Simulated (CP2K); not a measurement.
The system is TiSe.

```
Ti Se
1.0
     3.40340    0.00000    0.00000
     0.00000    3.40340    0.00000
     0.00000    0.00000    3.40340
Ti Se
1 1
Direct
  0.00000 0.00000 0.00000
  0.50000 0.50000 0.50000
```

The cell comes from a database or a generator and needn't be the stable form of this composition.

Base run:

| Item | Value |
| --- | --- |
| Program | CP2K 2026.2 |
| Functional | PBE |
| Potentials or basis | POTENTIAL_UZH Ti GTH-PBE-q12, Se GTH-PBE-q6; TZVP-MOLOPT-PBE-GTH basis |
| Density cutoff | 9184 eV |
| k mesh | 8 × 8 × 8 |
| Occupations | fermi-dirac, width 0.05 eV |
| Spin | no spin polarisation |

Its results: band gap on the k mesh none (metal or under the smearing width); pressure -13.7 GPa.

The run is repeated on the same cell with these changes: functional from PBE to LDA. What comes out?

Band gap on the k mesh none (metal or under the smearing width); pressure -19.1 GPa.

LDA binds more tightly than PBE, so the same cell stands under less pressure.

Caveats: the basis of atomic orbitals isn't converged, which shifts pressures, moduli and gaps; the potentials were made for another functional, which shifts forces and pressure (some runs).

Not every run made on this cell is shown here.

Wall-clock times with 2 atoms in the input: LDA band structure, 33 s; PBE single point, 35 s. They ran on one thread of Arm Neoverse V2. Launch command of the longer: `OMP_NUM_THREADS=1 cp2k.psmp -i tise_scf.inp -o tise_scf.out`. This isn't a like-for-like benchmark. The hosts were shared with other jobs.
